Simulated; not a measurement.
Elements on the sites of an ideal hcp lattice, at a guessed lattice constant:

```xyz
16
Lattice="2.8742 -4.9782 0.0000 2.8742 4.9782 0.0000 0.0000 0.0000 9.1974" Properties=species:S:1:pos:R:3 pbc="T T T"
Si    1.4371   -0.8297    1.1497
Si    2.8742    1.6594    1.1497
Si    2.8742    1.6594    5.7484
Si    4.3113   -0.8297    5.7484
Si    2.8742   -1.6594    3.4490
Si    2.8742   -1.6594    8.0477
Si    4.3113    0.8297    3.4490
Si    2.8742    3.3188    8.0477
Ti    1.4371   -0.8297    5.7484
Ti    2.8742   -3.3188    1.1497
Ti    2.8742   -3.3188    5.7484
Ti    4.3113   -0.8297    1.1497
Ti    1.4371    0.8297    3.4490
Ti    1.4371    0.8297    8.0477
Ti    4.3113    0.8297    8.0477
Ti    2.8742    3.3188    3.4490
```

Cell and atoms were relaxed without symmetry on coarser meshes and computed once more. All numbers below come from an electronic-structure code, DFT PBEsol, scalar-relativistic, plane waves, PAW.

Plane waves to 420 eV, a k mesh through Γ of 8×7×4 on the computed 16-atom cell and Gaussian smearing (0.10 eV); no spin polarisation.

The relaxation ran on 3×3×2 (shifted) and then 5×5×2 k points with a smearing of 0.1 eV, from sites shaken by 0.02 Å.

**Question.** What does the relaxation give?

**Answer.** A volume of 14.31 Å³/atom and no gap on the mesh. It lies 0.62 eV/atom below the elements' standard states (static lattices, no corrections for gases). The atoms leave their sites by 0.49 Å (root mean square) and 0.70 Å at most, and the cell stretches by up to 13.7 % at fixed volume, so the lattice hasn't survived.

```
Si Ti
1.0
     2.61058   -4.57761    0.44946
     2.65904    4.60558   -0.00002
     0.72828   -0.42048    9.54356
Si Ti
8 8
Cartesian
  0.8514 -0.5481 1.3962
  2.3179 1.8952 1.2728
  3.2033 1.1274 6.1190
  4.5905 -1.1780 6.4495
  3.4555 -1.8320 3.9608
  3.0759 -1.8695 8.6583
  4.7318 0.2819 3.8372
  3.0453 2.7847 8.3277
  1.9442 -1.1301 6.4218
  2.2319 -2.7516 1.7488
  3.2571 -3.4269 6.0654
  3.5443 -0.4626 1.2104
  2.1333 0.3757 3.4848
  1.7641 0.5055 8.7117
  4.4096 0.5167 8.3552
  3.4595 2.6568 4.0230
```

Cost: 2 runs of about 11 core-minutes in all (earlier runs that led there not counted), on Arm Neoverse V2 (shared hosts).